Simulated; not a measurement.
Ordered cells of (Hf,Si)O2 on the anatase lattice and the end members HfO2 and SiO2 in the same lattice type (14.01 and 8.53 Å³ an atom), all relaxed with r2SCAN in a plane-wave code; x is the share of Si. The cells were built from prototypes, so some may not be known phases; spin polarisation is off.

HfSiO4 (C2/m, 12 atoms):
```
CELL_PARAMETERS angstrom
5.18753 -1.87264 0.05067
5.18753 1.87264 0.05067
-2.71191 0.00000 6.85387
ATOMIC_POSITIONS crystal
Hf 0.85234 0.85234 0.80476
Hf 0.14766 0.14766 0.19524
O 0.36702 0.36702 0.30528
O 0.07627 0.07627 0.89968
O 0.92373 0.92373 0.10032
O 0.71763 0.71763 0.23116
Si 0.89879 0.89879 0.32209
Si 0.10121 0.10121 0.67791
O 0.28237 0.28237 0.76884
O 0.08094 0.08094 0.42872
O 0.91906 0.91906 0.57128
O 0.63298 0.63298 0.69472
```

HfSiO4 (I-4m2, 6 atoms):
```
CELL_PARAMETERS angstrom
-1.85878 1.85878 4.88043
1.85878 -1.85878 4.88043
1.85878 1.85878 -4.88043
ATOMIC_POSITIONS crystal
Si 0.00000 0.00000 0.00000
Hf 0.75000 0.25000 0.50000
O 0.97172 0.47172 0.50000
O 0.17774 0.17774 0.00000
O 0.52828 0.02828 0.50000
O 0.82226 0.82226 0.00000
```

```
                   cell      x  energy above the end members (meV/atom)  volume against the straight line (%)
HfSiO4 (C2/m, 12 atoms)  0.500                                      +76                                  -1.2
HfSiO4 (I-4m2, 6 atoms)  0.500                                     +167                                  -0.3
```
The energies are static r2SCAN values for these orderings, counted from the weighted end members.

Cost: 16 timed runs behind this (inputs of 6 to 12 atoms) took 4 to 55 s of wall time each (median 19 s), on 2 to 4 threads of AMD EPYC 7R13 (Zen 3) or Arm Neoverse V1, plus one NVIDIA H100 GPU for 4 of the runs. The hosts were shared, so the times are rough. The program was a development build.
